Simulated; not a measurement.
Method: DFT PBE, scalar-relativistic, plane waves, PAW. Settings: cutoff 420 eV, Γ-centred meshes spaced at most about 0.3 Å⁻¹, and about 0.25 Å⁻¹ or finer for metals (2π included), Gaussian smearing. No spin polarisation.

All energies are static (0 K, no zero-point motion).

Task: Which of these relaxed structures of In₃B₂As is the lowest in energy?
1.

```
CELL_PARAMETERS angstrom
3.70188 0.00000 0.00000
-1.85094 3.20592 0.00000
0.00000 0.00000 9.20646
ATOMIC_POSITIONS crystal
In 0.33333 0.66667 0.71052
In 0.66667 0.33333 0.28948
In 0.00000 0.00000 0.00000
B 0.33333 0.66667 0.14860
B 0.66667 0.33333 0.85140
As 0.00000 0.00000 0.50000
```

2.

```
CELL_PARAMETERS angstrom
3.80309 2.19571 4.44482
-3.80309 2.19571 4.44482
0.00000 -4.39143 4.44482
ATOMIC_POSITIONS crystal
In 0.50000 0.50000 0.00000
In 0.00000 0.50000 0.50000
In 0.50000 0.00000 0.50000
B 0.32911 0.32911 0.32911
B 0.67089 0.67089 0.67089
As 0.50000 0.50000 0.50000
```

3.

```
CELL_PARAMETERS angstrom
5.11614 0.00000 0.00000
-2.55807 4.43071 0.00000
0.00000 0.00000 5.14354
ATOMIC_POSITIONS crystal
In 0.33333 0.66667 0.50000
In 0.66667 0.33333 0.50000
In 0.00000 0.00000 0.00000
B 0.33333 0.66667 0.00000
B 0.66667 0.33333 0.00000
As 0.00000 0.00000 0.50000
```

Result: 1. The next of these, cell 2, lies 198 meV/atom higher. Forms: cell 1 P-3m1; cell 2 R-3m; cell 3 P6/mmm. Counting As or B atoms around In (for each partner element, those within 1.25 times its shortest distance or 1.15 times the sum of covalent radii, where it is the nearest in units of that sum or under 1.3; a plus sign parts groups by distance over the sum of covalent radii; a slash parts the counts of unlike sites): cell 1 has In 6; cell 2 has In 2+2; cell 3 has In 2/5. All come from invented guesses. Even the lowest of the cells shown lies +0.76 eV/atom against the elements.

Cells relaxed within their symmetry can be saddle points. Some structure types and database cells were kept out of the candidates from the start, so a known form may be missing.
